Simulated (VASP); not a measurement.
# Si2HC2 in VASP: a series of runs, part 2 of 2

VASP 6.6.1. The steps go on from the part before.

## Step 4: Single point, PBEsol

INCAR

```
PREC = Accurate
ENCUT = 450
EDIFF = 1E-6
ISMEAR = 0
SIGMA = 0.05
LREAL = False
LASPH = True
NELM = 60
ALGO = Fast
ISIF = 2
LWAVE = False
LCHARG = True
GGA = PS
LELF = True
LVHAR = True
LVACPOTAV = True
```

KPOINTS

```
regular mesh
0
Gamma
  8 8 1
```

POSCAR

```
Si2HC2
1.0
    3.0800000000      0.0000000000      0.0000000000
   -1.5400000000      2.6673580000      0.0000000000
    0.0000000000      0.0000000000     23.7900000000
C Si H
4 4 2
Direct
    1.0000000000      1.0000000000      0.3207920000
    0.3333330000      0.6666670000      0.4250820000
    0.6666670000      0.3333330000      0.5313270000
    0.3333330000      0.6666670000      0.6370710000
    0.3333330000      0.6666670000      0.3457160000
    0.6666670000      0.3333330000      0.4517000000
    0.3333330000      0.6666670000      0.5576380000
    0.0000000000      0.0000000000      0.6629990000
    0.0000000000      0.0000000000      0.7355575830
    0.0000000000      0.0000000000      0.2741110000
```

Potentials or basis: VASP PAW PBE potentials, release 64 (C, Si, H).

The run is started by

```bash
$ cat potpaw_PBE.64/C/POTCAR potpaw_PBE.64/Si/POTCAR potpaw_PBE.64/H/POTCAR > POTCAR
$ mpirun -np 1 vasp_std > vasp.out
```

OUTCAR:

```text
PREC = Accurate
   ENCUT = 450
   EDIFF = 1E-6
   ISMEAR = 0
   LREAL = False
   LASPH = True
   NELM = 60
   ISIF = 2
   GGA = PS

 ion  position               nearest neighbor table
   1  0.000  0.000  0.321-  10 1.11   5 1.87   5 1.87   5 1.87
   2  0.333  0.667  0.425-   6 1.89   6 1.89   6 1.89   5 1.89
   3  0.667  0.333  0.531-   7 1.89   7 1.89   7 1.89   6 1.89
   4  0.333  0.667  0.637-   8 1.88   8 1.88   8 1.88   7 1.89
   5  0.333  0.667  0.346-   1 1.87   1 1.87   1 1.87   2 1.89   6 3.09   6 3.09   6 3.09
   6  0.667  0.333  0.452-   2 1.89   2 1.89   2 1.89   3 1.89   7 3.08   7 3.08   7 3.08   5 3.09
                             5 3.09   5 3.09
   7  0.333  0.667  0.558-   3 1.89   3 1.89   3 1.89   4 1.89   8 3.07   8 3.07   8 3.07   6 3.08
                             6 3.08   6 3.08
   8  0.000  0.000  0.663-   9 1.73   4 1.88   4 1.88   4 1.88   7 3.07   7 3.07   7 3.07
   9  0.000  0.000  0.736-   8 1.73
  10  0.000  0.000  0.274-   1 1.11

  LATTYP: Found a hexagonal cell.
 ALAT       =     3.0800000000
 C/A-ratio  =     7.7240259740

[... 193 lines left out ...]
      1     -14.6553      2.00000
      2     -14.0104      2.00000
      3     -13.0204      2.00000
      4     -11.8788      2.00000
      5      -7.6063      2.00000
      6      -6.1218      2.00000
[... 249 lines left out ...]
     22       6.6454      0.00000
     23       7.5098      0.00000

------------------------ aborting loop because EDIFF is reached ----------------------------------------

  FORCE on cell =-STRESS in cart. coord.  units (eV):
  Direction    XX          YY          ZZ          XY          YZ          ZX
  --------------------------------------------------------------------------------------
  -------------------------------------------------------------------------------------
  Total        0.3767350      0.3767349     -4.0582521      0.0000000      0.0000000      0.0000000
  in kB        3.0883041      3.0883035    -33.2677278      0.0000000      0.0000000      0.0000000
  external PRESSURE =      -9.0303734 kB  Pullay stress =       0.0000000 kB

 VOLUME and BASIS-vectors are now :
 -----------------------------------------------------------------------------
  energy-cutoff  :      450.00
  volume of cell :      195.45
      direct lattice vectors                 reciprocal lattice vectors
     3.080000000  0.000000000  0.000000000     0.324675325  0.187451403  0.000000000
    -1.540000000  2.667358000  0.000000000     0.000000000  0.374902806  0.000000000
     0.000000000  0.000000000 23.790000000     0.000000000  0.000000000  0.042034468

 POSITION                                       TOTAL-FORCE (eV/Angst)
 -----------------------------------------------------------------------------------
      0.00000      0.00000      7.63164        -0.000000      0.000000      0.000836
     -0.00000      1.77824     10.11270        -0.000000      0.000000      0.008258
      1.54000      0.88912     12.64027         0.000000      0.000000      0.012629
     -0.00000      1.77824     15.15592        -0.000000      0.000000      0.101504
     -0.00000      1.77824      8.22458         0.000000      0.000000     -0.009861
      1.54000      0.88912     10.74594        -0.000000     -0.000000     -0.010678
     -0.00000      1.77824     13.26621        -0.000000      0.000000     -0.024522
      0.00000      0.00000     15.77275         0.000000      0.000000      2.137883
      0.00000      0.00000     17.49891        -0.000000      0.000000     -2.222144
      0.00000      0.00000      6.52110        -0.000000      0.000000      0.006096
 -----------------------------------------------------------------------------------
    total drift:                                0.000480     -0.000277     -0.000408

  FREE ENERGIE OF THE ION-ELECTRON SYSTEM (eV)
  ---------------------------------------------------
  free  energy   TOTEN  =       -69.9238256795 eV

  energy  without entropy=      -69.9238256795  energy(sigma->0) =      -69.92382568
```

OSZICAR:

```text
N       E                     dE             d eps       ncg     rms          rms(c)
DAV:   1     0.181142547879E+03    0.18114E+03   -0.13006E+04   460   0.108E+03
DAV:   2    -0.550386302857E+02   -0.23618E+03   -0.22812E+03   669   0.234E+02
DAV:   3    -0.769617849417E+02   -0.21923E+02   -0.21733E+02   553   0.756E+01
[... 16 lines left out ...]
RMM:  20    -0.699237807607E+02   -0.37254E-04   -0.53838E-05   568   0.325E-02    0.253E-03
RMM:  21    -0.699238129790E+02   -0.32218E-04   -0.13769E-05   546   0.182E-02    0.213E-03
RMM:  22    -0.699238199867E+02   -0.70077E-05   -0.17095E-06   407   0.601E-03    0.742E-04
RMM:  23    -0.699238247462E+02   -0.47595E-05   -0.77352E-07   390   0.360E-03    0.797E-04
RMM:  24    -0.699238256795E+02   -0.93328E-06   -0.10049E-06   363   0.454E-03
   1 F= -.69923826E+02 E0= -.69923826E+02  d E =-.919389E-17
```

Wall time 45 s (1 thread of Intel Xeon 6975P-C (Granite Rapids), shared host); peak memory 0.29 GiB.

Results:

* Free energy: -69.9238 eV
* Largest force: 2.222 eV/Å
* Band gap on the k mesh: 2.43 eV, indirect (least direct gap 3.67 eV)

Forces in eV/Å, atoms in the order of the input:
```
C    0.000  0.000  0.001
C    0.000  0.000  0.008
C    0.000  0.000  0.013
C    0.000  0.000  0.102
Si   0.000  0.000 -0.010
Si   0.000  0.000 -0.011
Si   0.000  0.000 -0.025
Si   0.000  0.000  2.138
H    0.000  0.000 -2.222
H    0.000  0.000  0.006
```

Caveat: the cutoff is under 1.25 times the usual one of these potentials, so pressure, stress and relaxed cells hold a basis-set (Pulay) error; the PAW data sets were made with another functional, which shifts forces and pressure a little.

## Step 5: Single point, PBEsol

INCAR

```
  ALGO = Normal
  EDIFF = 1E-6
  ENCUT = 450
  GGA = PS
  ISIF = 2
  ISMEAR = 0
  LASPH = T
  LCHARG = F
  LREAL = F
  LWAVE = F
  NELM = 60
  PREC = Accurate
  SIGMA = 0.05
```

KPOINTS

```
k-points
0
Gamma
  8 8 1
```

Changes to POSCAR since step 4:

```diff
@@ -16,3 +16,3 @@
     0.0000000000      0.0000000000      0.6629990000
-    0.0000000000      0.0000000000      0.7355575830
+    0.0000000000      0.0000000000      0.7397610298
     0.0000000000      0.0000000000      0.2741110000
```

Potentials or basis: VASP PAW PBE potentials, release 64 (C, Si, H).

The run is started by

```bash
$ cat potpaw_PBE.64/C/POTCAR potpaw_PBE.64/Si/POTCAR potpaw_PBE.64/H/POTCAR > POTCAR
$ mpirun -np 1 vasp_std > vasp.out
```

OUTCAR:

```text
EDIFF = 1E-6
   ENCUT = 450
   GGA = PS
   ISIF = 2
   ISMEAR = 0
   LASPH = T
   LREAL = F
   NELM = 60
   PREC = Accurate

 ion  position               nearest neighbor table
   1  0.000  0.000  0.321-  10 1.11   5 1.87   5 1.87   5 1.87
   2  0.333  0.667  0.425-   6 1.89   6 1.89   6 1.89   5 1.89
   3  0.667  0.333  0.531-   7 1.89   7 1.89   7 1.89   6 1.89
   4  0.333  0.667  0.637-   8 1.88   8 1.88   8 1.88   7 1.89
   5  0.333  0.667  0.346-   1 1.87   1 1.87   1 1.87   2 1.89   6 3.09   6 3.09   6 3.09
   6  0.667  0.333  0.452-   2 1.89   2 1.89   2 1.89   3 1.89   7 3.08   7 3.08   7 3.08   5 3.09
                             5 3.09   5 3.09
   7  0.333  0.667  0.558-   3 1.89   3 1.89   3 1.89   4 1.89   8 3.07   8 3.07   8 3.07   6 3.08
                             6 3.08   6 3.08
   8  0.000  0.000  0.663-   9 1.83   4 1.88   4 1.88   4 1.88   7 3.07   7 3.07   7 3.07
   9  0.000  0.000  0.740-   8 1.83
  10  0.000  0.000  0.274-   1 1.11

  LATTYP: Found a hexagonal cell.
 ALAT       =     3.0800000000
 C/A-ratio  =     7.7240259740

  Lattice vectors:

 A1 = (   3.0800000000,   0.0000000000,   0.0000000000)
 A2 = (  -1.5400000000,   2.6673580000,   0.0000000000)
 A3 = (   0.0000000000,   0.0000000000,  23.7900000000)

Analysis of symmetry for initial positions (statically):
=====================================================================
 Subroutine PRICEL returns:
 Original cell was already a primitive cell.

 Routine SETGRP: Setting up the symmetry group for a
 hexagonal supercell.

 Subroutine GETGRP returns: Found  6 space group operations
 (whereof  6 operations were pure point group operations)
 out of a pool of 24 trial point group operations.

The static configuration has the point symmetry C_3v.

Analysis of symmetry for dynamics (positions and initial velocities):
=====================================================================
 Subroutine PRICEL returns:
 Original cell was already a primitive cell.
[... 137 lines left out ...]
   IVDW    =     0    specifies the selected vdW correction
   LEPSILON=     F    determine dielectric tensor
   LRPA    =     F    only Hartree local field effects (RPA)
 non-spin polarized calculation
 Gauss-broadening in eV      SIGMA  =   0.05
  energy-cutoff  :      450.00
  volume of cell :      195.45
 maximum number of plane-waves:      4283
 NGX is ok and might be reduce to    24
   NGX = 11   NGY = 11   NGZ = 83

 number of electron      34.0000000 magnetization

 Free energy of the ion-electron system (eV)
  ---------------------------------------------------
  ext. energy  EPLUGINS =         0.00000000
  ---------------------------------------------------
  free energy    TOTEN  =       -69.67767886 eV

  energy without entropy =      -69.67767886  energy(sigma->0) =      -69.67767886

 E-fermi :   0.6921     XC(G=0):  -5.9458

 val. band max:        0.4762745536   @ k =   0.0000   0.0000   0.0000
 cond. band min:       2.9119428143   @ k =   0.5000   0.0000   0.0000
 fundamental gap:      2.4356682607
 Fermi energy:         0.6921498885

 k-point     1 :       0.0000    0.0000    0.0000
  band No.  band energies     occupation
      1     -14.7192      2.00000
      2     -14.0718      2.00000
      3     -13.0778      2.00000
      4     -11.9367      2.00000
      5      -7.6485      2.00000
      6      -6.1212      2.00000
[... 249 lines left out ...]
     22       6.5965      0.00000
     23       7.4694      0.00000

------------------------ aborting loop because EDIFF is reached ----------------------------------------

  FORCE on cell =-STRESS in cart. coord.  units (eV):
  Direction    XX          YY          ZZ          XY          YZ          ZX
  --------------------------------------------------------------------------------------
  -------------------------------------------------------------------------------------
  Total        0.3496926      0.3496925     -5.0809434      0.0000000      0.0000000      0.0000000
  in kB        2.8666226      2.8666221    -41.6512912      0.0000000      0.0000000      0.0000000
  external PRESSURE =     -11.9726822 kB  Pullay stress =       0.0000000 kB

 VOLUME and BASIS-vectors are now :
 -----------------------------------------------------------------------------
  energy-cutoff  :      450.00
  volume of cell :      195.45
      direct lattice vectors                 reciprocal lattice vectors
     3.080000000  0.000000000  0.000000000     0.324675325  0.187451403  0.000000000
    -1.540000000  2.667358000  0.000000000     0.000000000  0.374902806  0.000000000
     0.000000000  0.000000000 23.790000000     0.000000000  0.000000000  0.042034468

 POSITION                                       TOTAL-FORCE (eV/Angst)
 -----------------------------------------------------------------------------------
      0.00000      0.00000      7.63164        -0.000000      0.000000      0.004474
     -0.00000      1.77824     10.11270         0.000000      0.000000      0.014972
      1.54000      0.88912     12.64027         0.000000      0.000000      0.019953
     -0.00000      1.77824     15.15592        -0.000000     -0.000000      0.148209
     -0.00000      1.77824      8.22458        -0.000000      0.000000     -0.017254
      1.54000      0.88912     10.74594        -0.000000      0.000000     -0.017239
     -0.00000      1.77824     13.26621        -0.000000      0.000000     -0.038663
      0.00000      0.00000     15.77275        -0.000000     -0.000000      2.538354
      0.00000      0.00000     17.59891        -0.000000      0.000000     -2.659468
      0.00000      0.00000      6.52110        -0.000000      0.000000      0.006663
 -----------------------------------------------------------------------------------
    total drift:                                0.000480     -0.000277     -0.000526

  FREE ENERGIE OF THE ION-ELECTRON SYSTEM (eV)
  ---------------------------------------------------
  free  energy   TOTEN  =       -69.6776788589 eV

  energy  without entropy=      -69.6776788589  energy(sigma->0) =      -69.67767886
```

OSZICAR:

```text
N       E                     dE             d eps       ncg     rms          rms(c)
DAV:   1     0.180662180422E+03    0.18066E+03   -0.12998E+04   460   0.108E+03
DAV:   2    -0.547269734394E+02   -0.23539E+03   -0.22749E+03   669   0.233E+02
DAV:   3    -0.766639929980E+02   -0.21937E+02   -0.21689E+02   553   0.756E+01
[... 16 lines left out ...]
DAV:  20    -0.696776688969E+02   -0.41090E-04   -0.44343E-06   452   0.713E-03    0.592E-04
DAV:  21    -0.696776741079E+02   -0.52110E-05   -0.28360E-07   436   0.242E-03    0.484E-04
DAV:  22    -0.696776753019E+02   -0.11940E-05   -0.58844E-08   391   0.153E-03    0.257E-04
DAV:  23    -0.696776780442E+02   -0.27422E-05   -0.14532E-07   357   0.165E-03    0.226E-04
DAV:  24    -0.696776788589E+02   -0.81479E-06   -0.54526E-08   391   0.888E-04
   1 F= -.69677679E+02 E0= -.69677679E+02  d E =-.706160E-11
```

Wall time 41 s (1 thread of Intel Xeon 6975P-C (Granite Rapids), shared host); peak memory 0.3 GiB.

Results:

| Quantity | Value |
| --- | --- |
| Free energy | -69.6777 eV |
| Largest force | 2.659 eV/Å |
| Band gap on the k mesh | 2.44 eV, indirect (least direct gap 3.64 eV) |

Forces on the atoms (eV/Å):
```
C    0.000  0.000  0.004
C    0.000  0.000  0.015
C    0.000  0.000  0.020
C    0.000  0.000  0.148
Si   0.000  0.000 -0.017
Si   0.000  0.000 -0.017
Si   0.000  0.000 -0.039
Si   0.000  0.000  2.538
H    0.000  0.000 -2.659
H    0.000  0.000  0.007
```

Caveat: the cutoff is under 1.25 times the usual one of these potentials, so pressure, stress and relaxed cells hold a basis-set (Pulay) error; the PAW data sets were made with another functional, which shifts forces and pressure a little. PBEsol gaps usually lie below the measured ones, often by a third to a half.
